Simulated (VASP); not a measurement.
## TlBr: single point with PBE

The system is TlBr.

```xyz
2
Lattice="0.0000 3.4600 3.4600 3.4600 0.0000 3.4600 3.4600 3.4600 0.0000" Properties=species:S:1:pos:R:3 pbc="T T T"
Tl    0.0000    0.0000    0.0000
Br    3.4600    3.4600    3.4600
```

The cell comes from a database or a generator and needn't be the stable form of this composition.

```json
{
 "Program": "VASP 6.6.1",
 "Task": "single point",
 "Functional": "PBE",
 "Potentials or basis": "VASP PAW PBE potentials, release 64 (Tl_d, Br)",
 "Cutoff": "520 eV",
 "k mesh": "4 × 4 × 4",
 "Occupations": "gaussian, width 0.05 eV",
 "Spin": "no spin polarisation"
}
```

```
Pressure               : -0.9 GPa
Band gap on the k mesh : 2.49 eV, direct
```

Levels at points of the mesh, in eV from the valence-band top:
```csv
k point,band 8,band 9,band 10,band 11,band 12,band 13
"(0.00, 0.00, 0.00)",-1.15,-1.15,-1.15,6.00,6.00,6.00
"(0.50, 0.00, 0.00)",-1.04,-1.04,0.00,2.49,4.33,4.33
"(0.50, 0.50, 0.00)",-2.26,-1.58,-1.58,5.08,5.74,5.74
```

It took 6.4 s on 1 thread of Intel(R) Xeon(R) 6975P-C (Granite Rapids) (shared host), peak memory 0.2 GiB.

Caveat: spin-orbit coupling is left out, which as a rule narrows the gap of such compounds by several tenths of an eV. A k mesh can miss the band edges.
